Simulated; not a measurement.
A Zn vacancy next to an O vacancy in wurtzite ZnO, 94 atoms, charge 0

All numbers come from an electronic-structure code (PAW, plane waves, no spin–orbit coupling) at the single k point (¼, ¼, ¼) without its symmetry partners. The atoms were relaxed with PBEsol in a fixed cell; other functionals are single points on those atoms unless said otherwise. The valence top and gap of the host come from its small cell on a dense mesh, with the band extrema sought between the mesh points, lined up by the mean potential, PBEsol gap 0.70 eV, HSE06 gap 2.53 eV.

Cell: a = 9.690 Å, b = 11.189 Å, c = 10.429 Å, α = 90.00°, β = 90.00°, γ = 90.00°.

Nearest atoms after relaxation, from the placed atom (for vacancies from the middle of the vacant sites): O at 2.58 Å, O at 2.60 Å, O at 2.79 Å, Zn at 2.90 Å, Zn at 2.90 Å, Zn at 3.00 Å, Zn at 3.11 Å, O at 3.23 Å.

Chemical potentials μ are those of reference phases of the elements at zero temperature by the same functional (the usual solids, diamond for C, grey Sn, and the molecules H2, N2, O2, F2, Cl2, Br2 and S8).

| functional | E(defect) − E(host) − Σ nμ + q·E_VBM (eV) | monopole (eV) | alignment (eV) | formation energy at E_F = VBM (eV) | moment (μB) | wall time, shared host |
| --- | --- | --- | --- | --- | --- | --- |
| PBEsol | 6.32 | 0.00 | 0.00 | 6.32 | 0 (no spin) | 6.1 s on NVIDIA GB200 (relaxation) |

Q: Estimate the formation energy and moment that HSE06 gives on these atoms.

A: 6.65 eV at E_F = VBM, moment 0 (no spin).

HSE06 one-electron levels near the gap (the ten most localised at most), from the host's valence top:

| level (eV) | spin | filling | atoms sharing it | element of the atom with most weight |
| --- | --- | --- | --- | --- |
| -0.29 | both | 2.00 | 26.0 | O |
| -0.23 | both | 2.00 | 28.5 | spread |
| -0.19 | both | 2.00 | 30.9 | spread |
| -0.17 | both | 2.00 | 30.6 | spread |
| -0.11 | both | 2.00 | 19.0 | O |
| -0.04 | both | 2.00 | 26.6 | O |
| 0.00 | both | 2.00 | 40.3 | spread |
| 0.14 | both | 2.00 | 9.5 | O |
| 0.29 | both | 2.00 | 6.5 | O |

All elements are taken at their own reference at once; growth conditions shift these energies, within the limits that competing phases set.

One k point and a cell of this size can leave errors of several tenths of an eV in such numbers.
